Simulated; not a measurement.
Level of theory: DFT PBE, scalar-relativistic, plane waves, PAW. All cells share a 420 eV cutoff and Γ-centred k meshes spaced at most about 0.3 Å⁻¹ (about 0.25 or finer for metals, 2π included). Collinear spin in cells that started with moments and kept them past the coarse steps, no spin elsewhere.

All energies are static (0 K, no zero-point motion). All come from trial cells, and lower structures may exist.

Task: Order these relaxed structures of CoW5 by energy, lowest first, with the energy over the lowest of them.
A.

```xyz
6
Lattice="2.6836 0.0000 0.0000 0.0000 2.6836 0.0000 0.0000 0.0000 12.8015" Properties=species:S:1:pos:R:3 pbc="T T T"
Co    1.3418    1.3418    6.4008
W     0.0000    0.0000    8.2159
W     1.3418    1.3418   10.4960
W     0.0000    0.0000    0.0000
W     1.3418    1.3418    2.3055
W     0.0000    0.0000    4.5856
```

B.

```xyz
6
Lattice="3.1763 0.0000 0.0000 0.0000 3.1763 0.0000 0.0000 0.0000 9.1150" Properties=species:S:1:pos:R:3 pbc="T T T"
Co    0.0000    0.0000    0.0000
W     1.5881    1.5881    1.4164
W     1.5881    1.5881    7.6986
W     0.0000    0.0000    2.9595
W     1.5881    1.5881    4.5575
W     0.0000    0.0000    6.1556
```

Result: B (0 meV/atom), A (106 meV/atom). Forms: B Co and W ordered on bcc sites, P4/mmm, moments up to 1.2 μB; A Co and W ordered on fcc sites, P4/mmm, no spin. Counting all near atoms (those within 1.25 times the shortest distance at each site; a plus sign parts nearer from farther groups; a slash parts the counts of unlike sites): B has Co 8+6, W 14/8+6/9+5; A has Co 12, W 4+8/8+4. Even the lowest lies +0.13 eV/atom against the elements.

These runs have no spin–orbit coupling, which can matter for W. Another magnetic order may lie lower. Trial moments died out on the coarse mesh in P4/mmm; another magnetic start might hold. Cells relaxed within their symmetry can be saddle points. Some types were kept out of the candidates beforehand, so the set may lack a known form.

Wall time of the runs with 6 atoms in the input, where recorded: PBE single point, 82 s; PBE cell relaxation (2 runs), 8.4 to 13 min each. They ran on one thread of Intel Xeon at 2.5 GHz (Skylake/Cascade Lake). Launch command: `dft run input.yaml --threads 1 --pin off --max-ram 2560MiB --backend cpu --events-out ev --progress --plain --runs-dir out`. Each time covers all that its run computed. The hosts were shared, and the program was a development build.
